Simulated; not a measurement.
Level of theory: DFT PBE, scalar-relativistic, plane waves, PAW. All cells share a 420 eV cutoff and Γ-centred k meshes spaced at most about 0.3 Å⁻¹ (2π included). No spin polarisation.

These are static total energies at zero pressure.

Two forms of Sn4Se3S were relaxed alike.

A.

```
Sn Se S
1.0
     4.25130    0.00000    0.00000
     0.00000    4.25130    0.00000
     0.00000    0.00000   12.02148
Sn Se S
4 3 1
Cartesian
  0.0000 0.0000 9.0840
  2.1256 2.1256 0.0000
  0.0000 0.0000 2.9374
  2.1256 2.1256 6.0107
  2.1256 2.1256 2.9907
  0.0000 0.0000 6.0107
  2.1256 2.1256 9.0308
  0.0000 0.0000 0.0000
```

B.

```
Sn Se S
1.0
     4.32827   -4.24356    0.00000
     4.32827    4.24356    0.00000
    -4.20352    0.00000    6.06508
Sn Se S
4 3 1
Cartesian
  6.3677 2.0360 0.0431
  -0.0178 0.0000 2.9576
  6.3677 -2.0360 0.0431
  4.3288 0.0000 2.8845
  2.2818 -2.0989 2.9817
  2.2818 2.0989 2.9817
  0.0544 0.0000 0.0990
  4.5537 0.0000 0.1394
```

Question: Which placement of the atoms is lower in energy, and by how much?

Answer: B is lower, by 5 meV/atom. The two share one framework of sites and differ in which element sits where. A has Se and S ordered on rock salt sites, space group P4/mmm (No. 123), 27.2 Å³/atom and a gap of 0.15 eV on its mesh; B has Se and S ordered on rock salt sites, space group Cm (No. 8), 27.8 Å³/atom and a gap of 0.42 eV. Counting S or Se atoms around Sn (for each partner element, those within 1.25 times its shortest distance or 1.15 times the sum of covalent radii, where it is the nearest in units of that sum or under 1.3; a plus sign parts groups by distance over the sum of covalent radii; a slash parts the counts of unlike sites), A has Sn 6 and B has Sn 5/5+1/6. In A, Sn on a site of symmetry 4mm has 1 S at 2.94 Å and 5 Se at 3.01–3.07 Å; Se on a site of symmetry 4mm is surrounded by 6 Sn at 2.99–3.02 Å; S has 6 Sn at 2.94–3.01 Å; 3 more sites not described. In B, around Sn on a site of symmetry 1 lie 1 S at 2.73 Å, 4 Se at 2.95–3.13 Å and 1 S at 3.35 Å; Se on a site of symmetry 1 is surrounded by 6 Sn at 2.93–3.13 Å; around S lie 3 Sn at 2.73–2.75 Å and 3 Sn at 3.27–3.35 Å; 3 more sites not described. Origin: A, invented; B, invented, then shaken at random and relaxed again. The lowest form computed isn't among them: it has space group Pm (No. 6), 27.7 Å³/atom and lies 14 meV/atom below the best shown. Checks on A: imaginary modes on a 2×2×1 q mesh (to 90i cm⁻¹).

Kohn–Sham gaps at this level usually fall short of measured ones. Cells relaxed within their symmetry can be saddle points.
